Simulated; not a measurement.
An ordered 4-atom cell of KYO2 on the rocksalt lattice (R-3m), relaxed with r2SCAN in a PAW code: space group R-3m (No. 166), trigonal; a = 3.456 Å, c = 18.582 Å in the conventional setting, 16.02 Å³ an atom. K has 6 O at 2.79 Å; Y has 6 O at 2.30 Å; O has 3 Y at 2.30 Å and 3 K at 2.79 Å. The primitive cell holds 4 atoms in 64.08 Å³. These are computed values for a spin-unpolarised cell that may be hypothetical; none is a measurement.

Computed values: HSE06 (6×6×6) gives a least gap of 5.62 eV and a least direct gap of 5.81 eV. PBEsol's static dielectric constant, on its own cell and averaged over directions, is 14.3.

Problem. What is the density?

Solution. The cell holds 1 K, 1 Y, 2 O: M = 1×39.098 + 1×88.906 + 2×15.999 = 160.00 u in V = 64.08 Å³. ρ = 1.66054 × M/V = 1.66054 × 160.00/64.08 = 4.146 g/cm³, for the static r2SCAN lattice.

Problem. At what wavelength does absorption set in by HSE06, excitons left aside?

Solution. λ = 1239.84 eV nm/E: 221 nm for the least gap, where it needs phonons and is weak, and 213 nm for direct transitions. That lies in the ultraviolet, so by this gap the crystal is transparent to visible light.

Problem. As a gate dielectric 3 nm thick, what equivalent oxide thickness and capacitance would it have, with 3.9 for amorphous SiO₂?

Solution. EOT = t × 3.9/κ = 3 × 3.9/14.3 = 0.82 nm; C/A = ε₀κ/t = 8.854 × 14.3/3 = 42.2 fF/µm². This takes the ideal crystal's mean κ, without interface layers; the tensor is anisotropic (9.4, 16.8, 16.8), so an oriented film differs.

Run times: 7 timed runs behind this took 2 s to 2.5 min of wall time each (median 14 s), on 2 threads of Intel Xeon 6975P-C (Granite Rapids). Of these: PBE band structure (4 atoms), 2.5 s; PBEsol relaxation (4 atoms), 12 s; PBE relaxation (4 atoms), 14 s; r2SCAN relaxation (4 atoms), 21 s; PBEsol phonon run, 2 min; HSE06 single point (4 atoms), 2.5 min. This isn't a like-for-like benchmark. The hosts were shared, and the program was a development build.
